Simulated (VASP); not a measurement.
# CsI: band edges against strain on one scale

CsI, interface, 16 atoms in the cell. PBE, strained superlattice; PAW potentials Cs_sv, I (PBE set).

Units of each material: 4; Strain of each half: 0.01.

## Input

INCAR.step1:
```
SYSTEM = CsI
PREC = Accurate ; ENCUT = 330
EDIFF = 1E-7 ; ISMEAR = 0
SIGMA = 0.05 ; ALGO = Normal
LREAL = .False. ; LASPH = .True.
NELM = 100 ; LWAVE = .False.
LCHARG = .False. ; IBRION = 2
NSW = 30 ; ISIF = 3
EDIFFG = -0.005 ; KPAR = 4
```

INCAR.step2:
```
SYSTEM = CsI
PREC = Accurate ; ENCUT = 280
EDIFF = 1E-6 ; ISMEAR = 0
SIGMA = 0.05 ; ALGO = Normal
LREAL = .False. ; LASPH = .True.
NELM = 100 ; LWAVE = .False.
LCHARG = .False. ; LVHAR = .True.
KPAR = 4
```

INCAR.step4, as INCAR.step2 but for:
```
+ NCORE = 1
```

KPOINTS.step1:
```
k-points
0
Gamma
  5 5 5
```

KPOINTS.step4:
```
k-points
0
Gamma
  5 5 1
```

POSCAR.step1:
```
CsI
1.0
    4.5667000000      0.0000000000      0.0000000000
    0.0000000000      4.5667000000      0.0000000000
    0.0000000000      0.0000000000      4.5667000000
Cs I
1 1
Direct
    0.0000000000      0.0000000000      0.0000000000
    0.5000000000      0.5000000000      0.5000000000
```

POSCAR.step2:
```
CsI
1.0
    4.6665236314      0.0000000000      0.0000000000
    0.0000000000      4.6665236314      0.0000000000
    0.0000000000      0.0000000000      4.6198583951
Cs I
1 1
Direct
    0.0000000000      0.0000000000      0.0000000000
    0.5000000000      0.5000000000      0.5000000000
```

POSCAR.step3:
```
CsI
1.0
    4.6665236314      0.0000000000      0.0000000000
    0.0000000000      4.6665236314      0.0000000000
    0.0000000000      0.0000000000      4.7131888678
Cs I
1 1
Direct
    0.0000000000      0.0000000000      0.0000000000
    0.5000000000      0.5000000000      0.5000000000
```

POSCAR.step4:
```
CsI
1.0
    4.6665236314      0.0000000000      0.0000000000
    0.0000000000      4.6665236314      0.0000000000
    0.0000000000      0.0000000000     37.3321890516
Cs I
8 8
Direct
    0.0000000000      0.0000000000      0.0000000000
    0.0000000000      0.0000000000      0.1237500000
    0.0000000000      0.0000000000      0.2475000000
    0.0000000000      0.0000000000      0.3712500000
    0.0000000000      0.0000000000      0.4950000000
    0.0000000000      0.0000000000      0.6212500000
    0.0000000000      0.0000000000      0.7475000000
    0.0000000000      0.0000000000      0.8737500000
    0.5000000000      0.5000000000      0.0618750000
    0.5000000000      0.5000000000      0.1856250000
    0.5000000000      0.5000000000      0.3093750000
    0.5000000000      0.5000000000      0.4331250000
    0.5000000000      0.5000000000      0.5581250000
    0.5000000000      0.5000000000      0.6843750000
    0.5000000000      0.5000000000      0.8106250000
    0.5000000000      0.5000000000      0.9368750000
```

Commands (each step's output is kept before the next begins):
```
cat potpaw_PBE.64/Cs_sv/POTCAR potpaw_PBE.64/I/POTCAR > POTCAR
cp INCAR.step1 INCAR
cp KPOINTS.step1 KPOINTS
cp POSCAR.step1 POSCAR
mpirun -np 4 vasp_std > vasp.out
rm WAVECAR CHG
cp INCAR.step2 INCAR
cp POSCAR.step2 POSCAR
mpirun -np 4 vasp_std > vasp.out
rm WAVECAR CHG
cp POSCAR.step3 POSCAR
mpirun -np 4 vasp_std > vasp.out
rm WAVECAR CHG
cp INCAR.step4 INCAR
cp KPOINTS.step4 KPOINTS
cp POSCAR.step4 POSCAR
mpirun -np 4 vasp_std > vasp.out
```

## Result

- Valence top per relative strain along the stack (eV): 2.44
- Conduction bottom per relative strain (eV): 0.17
- Valence top by core potentials (eV): 2.45

Limits: the edges are the highest filled and the lowest empty level on the mesh run, without spin-orbit coupling; the atoms keep their relative places in the strained layers; where strain splits an edge, another branch can lead in the pressed half than in the stretched one.

VASP 6.6.1 took 53 s on 4 cores (AMD EPYC 9R45 (Zen 5)), a shared host.
